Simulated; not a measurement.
# ThSb2 (UAs2 type): a single-point run

The task is a single-point run on ThSb2 (UAs2 type). The structure is shown as the input types it.

Method: DFT PBE, scalar-relativistic, plane waves, PAW.

2 further runs of the same task are left out: 2 that didn't finish.

### 1 The structure to begin with

Symmetry: P4/nmm, No. 129, tetragonal system. Conventional cell: a = 4.423 Å, b = 4.423 Å, c = 9.150 Å, α = 90.00°, β = 90.00°, γ = 90.00°. Th (site symmetry 4mm) has 9 Sb at 3.23 to 3.36 Å as nearest neighbours. Around Sb (site symmetry 4mm) lie 5 Th at 3.23 to 3.28 Å. Sb (site symmetry -4m2) has 4 Sb at 3.13 Å and 4 Th at 3.36 Å as nearest neighbours.

As a file:

```
Th Sb
1.0
     4.42316    0.00000    0.00000
     0.00000    4.42316    0.00000
     0.00000    0.00000    9.14975
Th Sb
2 4
Direct
  0.50000 0.00000 0.27697
  0.00000 0.50000 0.72303
  0.50000 0.00000 0.63553
  0.00000 0.50000 0.36447
  0.00000 0.00000 0.00000
  0.50000 0.50000 0.00000
```

### 2 Running it

input.yaml

```yaml
crystal:
  lattice:
    - [4.423158482, 0.0, 0.0]
    - [0.0, 4.423158482, 0.0]
    - [0.0, 0.0, 9.1497530975]
  atoms:
    - { symbol: Th, position: [0.5, 0.0, 0.2769686882] }
    - { symbol: Th, position: [0.0, 0.5, 0.7230313118] }
    - { symbol: Sb, position: [0.5, 0.0, 0.6355334246] }
    - { symbol: Sb, position: [0.0, 0.5, 0.3644665754] }
    - { symbol: Sb, position: [0.0, 0.0, 0.0] }
    - { symbol: Sb, position: [0.5, 0.5, 0.0] }
basis:
  ecutwfc: 420
  ecutrho_ratio: 4
kpoints:
  mp_grid: { grid: [6, 6, 4] }
hamiltonian:
  xc: pbe
scf:
  occupations: { method: gaussian, width: 0.05 }
  mixing: { algorithm: anderson, beta: 0.005, ndim: 1 }
  max_iter: 80
output:
  forces: true
  stress: true
```

Run with:

```
$ dft run input.yaml --threads 4 --pin off --max-ram 8192MiB --backend cpu --events-out ev --progress --plain --runs-dir out
```

What happens when this is run?

The program finished normally. That alone doesn't make the input a sound one.

The suspect setting: scf.mixing.algorithm is anderson; scf.mixing.beta is 0.005; scf.mixing.ndim is 1. The risk: mixing too weak. The residual crept for many cycles and then fell at once, which so weak a step can't do by itself: the program changed its mixing. Several mixing settings were changed at once, so this run can't tell how much each is to blame.

Run again and compare: delete scf.mixing.algorithm, scf.mixing.beta and scf.mixing.ndim (the default then holds).

Timing: one of the runs behind this, the PBE single point (6 atoms in its input), took 34 s of wall time on 4 threads of Arm Neoverse V1, with a peak memory of 1.1 GiB. The host was shared with other jobs. The program was a development build.
